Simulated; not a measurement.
**Run, YbLuS2**

Input file of the program:

```yaml
crystal:
  lattice:
    - [1.828936, 3.193541, -0.075079]
    - [-1.844488, 3.20252, 0.048497]
    - [-0.230533, -2.161294, 7.214401]
  atoms:
    - { symbol: Lu, position: [0.528757, 0.550163, 0.532394] }
    - { symbol: S, position: [0.244344, 0.243525, 0.695915] }
    - { symbol: S, position: [0.805402, 0.733694, 0.310797] }
    - { symbol: Yb, position: [0.933807, 0.043629, 0.976514] }
kpoints:
  mp_grid: { grid: [6, 6, 3], shift: [0.0, 0.5, 0.5] }
magnetization:
  spin_polarized: true
scf:
  occupations: { method: fermi_dirac, width: 0.0986 }
  lower_state_search: "off"
  max_iter: 200
hamiltonian:
  pseudopotentials: { kind: paw }
  xc: pbe
  hubbard: { projectors: atomic, sites: [{ species: Yb, l: f, u_eff: 5.66 }] }
basis:
  ecutwfc: 420
  fft_grid_basis: typed
output:
  forces: true
  stress: true
  eigenvalues: true
  bader: true
  populations: true
  elf: true
  write_potential: true
  volumetric_format: npy
  dos:
    e_range: [-12, 8]
    de: 0.05
    projected: { site_lists: { Lu: [Lu], S: [S], Yb: [Yb] } }
checkpoint:
  read: saved_state
```

The saved state is an earlier solution for the same cell, perhaps on another mesh. The state carries no moments; the state need not be the lowest.

Parts of the output:

```
Pseudopotentials: kind: paw
Pseudopotential: Lu, paw, valence charge 25, recommended cutoff 420 eV (normal), Lu.paw
Pseudopotential: S, paw, valence charge 6, recommended cutoff 420 eV (normal), S.paw
Pseudopotential: Yb, paw, valence charge 24, recommended cutoff 420 eV (normal), Yb.paw
Functional definition: PBE
  exchange = pbe_x(kappa = kappa, mu = beta*pi^2/3)
  correlation = pbe_c(beta = beta)
Crystal: 4 atoms, lattice volume = 84.554 Å³
Basis set: ecut = 420 eV, 1655 PW (Γ), exchange–correlation on 50×50×108 points (8 copies of the dense FFT grid, shifted against one another)
Bands: 37, of which v1, the nominal top of the filled ones, is band 31 counted from 1 (30 counted from 0)
Symmetry: 1 space group operations
Space group: P1 (ITA 1), of the structure as read, at distance tolerance 4.4e-5 Å
k-points: 54 of 108 (time reversal used)
Initial density: read from a saved state, or passed on in memory by an earlier SCF of this step, an earlier step, the calling program or the single point that the run made first
Functional: x = pbe(κ = 0.804, μ = 0.2195), c = pbe(β = 0.0667)
SCF iter   1: F=—  Δρ=1.51e-3  dr2=1.34e-3  dr2_m=0.00e0  M=0.000 μB ∫|m|=0.000 μB
SCF iter   2: F=—  Δρ=1.08e-3  dr2=8.50e-4  dr2_m=0.00e0  M=0.000 μB ∫|m|=0.000 μB
SCF iter   3: F=—  Δρ=2.74e-4  dr2=2.94e-4  dr2_m=0.00e0  M=0.000 μB ∫|m|=0.000 μB
SCF iter   4: F=—  Δρ=1.55e-4  dr2=7.51e-5  dr2_m=0.00e0  M=0.000 μB ∫|m|=0.000 μB
SCF iter   5: F=—  Δρ=5.72e-5  dr2=1.76e-5  dr2_m=0.00e0  M=0.000 μB ∫|m|=0.000 μB
SCF iter   6: F=—  Δρ=3.82e-5  dr2=8.41e-6  dr2_m=0.00e0  M=0.000 μB ∫|m|=0.000 μB
SCF iter   7: F=—  Δρ=1.77e-5  dr2=2.63e-6  dr2_m=0.00e0  M=0.000 μB ∫|m|=0.000 μB
SCF iter   8: F=—  Δρ=6.79e-6  dr2=5.34e-7  dr2_m=0.00e0  M=0.000 μB ∫|m|=0.000 μB
SCF iter   9: F=-30337.2748 eV  Δρ=3.01e-6  dr2=8.36e-8  dr2_m=0.00e0  M=0.000 μB ∫|m|=0.000 μB
Magnetization: 0.0000 μB (30.5000 up, 30.5000 down)
Absolute magnetization: 0.0000 μB (∫|ρ↑−ρ↓|)
Spin contamination: 0.0000 ħ² per cell (⟨S²⟩ above its minimum at these occupations)
Per-site moments (μB) at R_I (Å): [(0.0, 0.9683), (0.0, 0.9683), (0.0, 1.0472), (0.0, 1.1080)]
Free energy (F): -30337.2748 eV
Harris-Foulkes:  -30337.2748 eV  (|F-HF|=4.08e-8)
Internal energy: -30337.2174 eV  (E = F + TS)
E sigma→0 (E₀):  -30337.2461 eV
Entropy (-TS):   -0.0574 eV (-14.339 meV/atom)
Fermi energy:    13.3454 eV
--- Per-component energies (eV) ---
  E_band       = 85.6470
  E_kinetic    = 1000.7470
  E_local      = -13748.0846  (includes V_loc(G=0)·N_el)
  E_nonlocal   = 1194.2799
  E_hartree    = 5937.5868
  E_xc         = -581.6896
  E_vxc        = -644.6183  (∫ρ·V_xc dr)
  E_hubbard    = 0.1727  (on-site DFT+U / exact-exchange correction)
  E_vhub       = -39.1012  (the Hubbard potential's part of the band-sum identity)
  E_paw        = -15936.1689  (= ΣΔE_a)
  E_vpaw       = 447.2407  (= ΣTr[D̂ρ^β])
  E_aug_tail   = 0.0000  (compensation charges beyond the density's cutoff)
  E_ewald      = -8204.0607
  E_smearing   = -0.0574  (= −TS)
--- Forces (eV/Å), atoms counted from 1 ---
  atom   1  Lu    -0.1049    -1.4716    -3.1054
  atom   2  S      0.3814     0.8161     3.8886
  atom   3  S     -1.0043     0.4025    -1.7850
  atom   4  Yb     0.7277     0.2529     1.0015
--- Stress (GPa, compression-positive) ---
       16.6608       3.0591       6.3613
        3.0591      12.0074       2.3272
        6.3613       2.3272       5.2943
  P = ⅓ Tr σ = 11.3208 GPa (113.208 kbar)
--- Bader charges: 4 sites ---
  site symbol  charge [e]  shift [e]    m [muB]
     0     Lu      1.7066     0.0006     0.0000
     1      S     -1.4799     0.0006     0.0000
     2      S     -1.3449     0.0000     0.0000
     3     Yb      1.1182     0.0000     0.0000
```

Absolute energies hang on the potentials; compare differences alone.

Origin: a cell with some sites substituted, so it need not be a known compound. Caveats: the input typed no starting moments; the k mesh is coarse if the cell is a metal; atoms or cell far from equilibrium.

Cost: the run behind this (4 atoms in its input) needed 62 s of wall time on one thread (processor not recorded). The program was a development build.
